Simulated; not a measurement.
A generator proposed this cell of ZnCd₃O₄.

```cif
data_structure
_symmetry_space_group_name_H-M 'I4/mmm'
_symmetry_Int_Tables_number 139
_cell_length_a 4.9719
_cell_length_b 4.9719
_cell_length_c 9.9439
_cell_angle_alpha 90.000
_cell_angle_beta 90.000
_cell_angle_gamma 90.000
_cell_volume 245.81
loop_
_atom_site_label
_atom_site_type_symbol
_atom_site_symmetry_multiplicity
_atom_site_Wyckoff_symbol
_atom_site_fract_x
_atom_site_fract_y
_atom_site_fract_z
_atom_site_occupancy
Zn1 Zn 2 b 0.50000 0.50000 0.00000 1
Cd1 Cd 2 a 0.00000 0.00000 0.00000 1
Cd2 Cd 4 d 0.00000 0.50000 0.25000 1
O1 O 4 e 0.50000 0.50000 0.25000 1
O2 O 4 c 0.00000 0.50000 0.00000 1
```

Level of theory: DFT PBE, scalar-relativistic, plane waves, PAW. Settings: cutoff 420 eV, Γ-centred mesh 6×6×6 on the computed 8-atom cell, Gaussian smearing of 0.10 eV; no spin polarisation.

Formation energies are uncorrected and refer to the elements' standard structures at the same level (O₂ as a molecule).

Question: Estimate its pressure, forces and energy as it stands.

Answer: The pressure is -15.5 GPa (the mean over three directions, positive in compression), the largest force is 0.49 eV/Å, and the energy is −0.86 eV/atom against the elements. The shortest distance is 2.49 Å.

Question: How much does it gain on relaxing, and where does it end?

Answer: Relaxing gains about 0.17 eV/atom (the start's value is from the coarse mesh, so the gain is rough) in 10 ionic steps and ends at −1.04 eV/atom on the finer mesh. The symmetry stays I4/mmm (No. 139). The volume per atom shrinks by 16.8 %, from 15.4 to 12.8 Å³. The shortest distance goes from 2.49 Å (Cd–O and Zn–O) to 2.08 Å (Zn–O). Conventional cell: a = 4.691 Å, c = 9.289 Å. Zn is surrounded by 2 O at 2.08 Å and 4 O at 2.35 Å; Cd on a site of symmetry 4/mmm is surrounded by 4 O at 2.35 Å and 2 O at 2.56 Å; around O on a site of symmetry 4mm lie 1 Zn at 2.08 Å, 4 Cd at 2.36 Å and 1 Cd at 2.56 Å; 2 more sites not described.

The last run used a 12×12×12 mesh for its 8-atom cell and Gaussian smearing of 0.10 eV. The relaxation can't lower the symmetry of the start. Symmetry constrained the relaxation, so the result can be a saddle point. Another cell of ZnCd3O4 relaxed alike, in P-43m, lies 49 meV/atom lower, so this cell isn't the stable form at this level.

Wall time of the runs with 8 atoms in the input, where recorded: PBE single point (3 runs), 21 to 90 s each; PBE cell relaxation (3 runs), 2.1 to 3.9 min each. They ran on one thread of Intel Xeon at 2.5 GHz (Skylake/Cascade Lake). Launch command: `dft run input.yaml --threads 1 --pin off --max-ram 2560MiB --backend cpu --events-out ev --progress --plain --runs-dir out`. Each time covers all that its run computed. The hosts were shared, and the program was a development build.
